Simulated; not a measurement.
Fluorite SrBr₂, relaxed with r2SCAN: 5 runs in a PAW code, each a calculation of independent-particle optics. Space group Fm-3m (No. 225), cubic; a = 7.405 Å in the conventional setting, 33.84 Å³ an atom. Around Sr lie 8 Br at 3.21 Å; around Br lie 4 Sr at 3.21 Å. All values are calculated for a non-magnetic cell, which may be hypothetical.

```yaml
crystal:
  lattice:
    - [0.00000, 3.70257, 3.70257]
    - [3.70257, 0.00000, 3.70257]
    - [3.70257, 3.70257, 0.00000]
  atoms:
    - { symbol: Sr, position: [0.00000, 0.00000, 0.00000] }
    - { symbol: Br, position: [0.25000, 0.25000, 0.25000] }
    - { symbol: Br, position: [0.75000, 0.75000, 0.75000] }
```

On meshes this coarse, single peaks can be features of the mesh. No local fields, no excitons; the zone sum runs over the cells of the mesh, and ε∞ includes the bands left out of the spectrum. Up to four peaks are listed, those above 15 % of the tallest and inside the complete range; the four can differ from row to row. Rows marked drawn have settings drawn at random (some not listed).

```
functional  k mesh  broadening (eV)    scissors (eV)  range (eV)  settings  direct gap on the mesh before scissors (eV)  ε∞ xx  ε∞ yy  ε∞ zz  complete up to (eV)  tallest peaks of mean ε₂ (eV)
       PBE   6×6×6              0.1             0.00        0–18    chosen                                         4.51   3.63   3.63   3.63                 18.0            6.50 6.85 7.60 8.25
    r2SCAN   6×6×6              0.1             0.00        0–18    chosen                                         5.00   3.32   3.32   3.32                 18.0            7.25 8.15 9.00 9.60
       LDA   6×6×6              0.1             0.00        0–18    chosen                                         4.20   3.80   3.80   3.80                 18.0            6.30 6.60 7.40 8.05
       PBE   6×6×6              0.1  1.13 (to HSE06)        0–18    chosen                                         4.51   3.32   3.32   3.32                 18.0            7.60 8.00 8.70 9.40
    r2SCAN   8×8×8             0.05             2.50        2–15     drawn                                         5.00   2.83   2.83   2.83                 15.0         9.75 10.45 10.65 11.50
```

The fundamental gap is indirect (4.19 eV with PBE on 6×6×6); the table holds the direct one.

The runs are scalar-relativistic, without spin-orbit coupling.

Time and hardware: 5 timed runs behind this (inputs of 3 atoms) took 8 to 23 s of wall time each (median 8.2 s), on 4 threads of Arm Neoverse V1. Launch command: `dft run input.yaml --threads 4 --pin off --max-ram 3686MiB --backend cpu --events-out ev --progress --plain --runs-dir out`. The hosts were shared, so the times are rough. The program was a development build.
